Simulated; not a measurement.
## Relaxing HfIr₃

Method: DFT PBE, scalar-relativistic, plane waves, PAW. Cutoff 420 eV, Γ-centred k mesh, Gaussian smearing, no spin polarisation in the final step.

The start puts HfIr₃ on the Ni3Sn (D0_19) structure type (P6_3/mmc, No. 194), with Hf in place of Sn, Ir in place of Ni, at a guessed volume.

```yaml
crystal:
  lattice:
    - [5.59910, 0.00000, 0.00000]
    - [-2.79955, 4.84896, 0.00000]
    - [0.00000, 0.00000, 4.49414]
  atoms:
    - { symbol: Hf, position: [0.33333, 0.66667, 0.25000] }
    - { symbol: Hf, position: [0.66667, 0.33333, 0.75000] }
    - { symbol: Ir, position: [0.83300, 0.66600, 0.25000] }
    - { symbol: Ir, position: [0.16700, 0.83300, 0.75000] }
    - { symbol: Ir, position: [0.33400, 0.16700, 0.25000] }
    - { symbol: Ir, position: [0.16700, 0.33400, 0.75000] }
    - { symbol: Ir, position: [0.83300, 0.16700, 0.25000] }
    - { symbol: Ir, position: [0.66600, 0.83300, 0.75000] }
```

Cell and atoms relax at zero pressure; the relaxation can't lower the symmetry of the start. After a coarse first stage the cell is made exact in the group found at 0.06 Å.

Energies over the elements count from the elements' standard structures at the same level, with no empirical corrections.

Problem. What does it relax into?

Solution. It keeps P6_3/mmc (No. 194). The result has the Ni3Sn (D0_19) structure. Conventional cell: a = 5.653 Å, c = 4.544 Å. Hf has 12 Ir at 2.82–2.83 Å; Ir is coordinated by 8 Ir at 2.75–2.90 Å and 4 Hf at 2.82–2.83 Å.

```xyz
8
Lattice="5.6532 0.0000 0.0000 -2.8266 4.8959 0.0000 0.0000 0.0000 4.5443" Properties=species:S:1:pos:R:3 pbc="T T T"
Hf    0.0000    3.2639    1.1361
Hf    2.8266    1.6320    3.4082
Ir    2.8266    3.3068    1.1361
Ir   -1.4504    4.1013    3.4082
Ir    1.3762    0.7945    1.1361
Ir    0.0000    1.5891    3.4082
Ir    4.2771    0.7945    1.1361
Ir    1.4504    4.1013    3.4082
```

Problem. What are its volume, energy, density and gap?

Solution. The volume per atom is 15.72 Å³. The density is 19.94 g/cm³, the energy over the elements is -0.70 eV/atom and the gap on the 12×12×8 mesh is 0 eV (a metal).

The final run used a 12×12×8 mesh on its 8-atom cell and 0.10 eV smearing. For metals, differences of a few meV/atom aren't resolved. Spin–orbit coupling is left out. A structure relaxed within its symmetry needn't be a true minimum.

Cost: 3 runs of about 8.7 core-minutes in all, on Arm Neoverse V2 (shared hosts).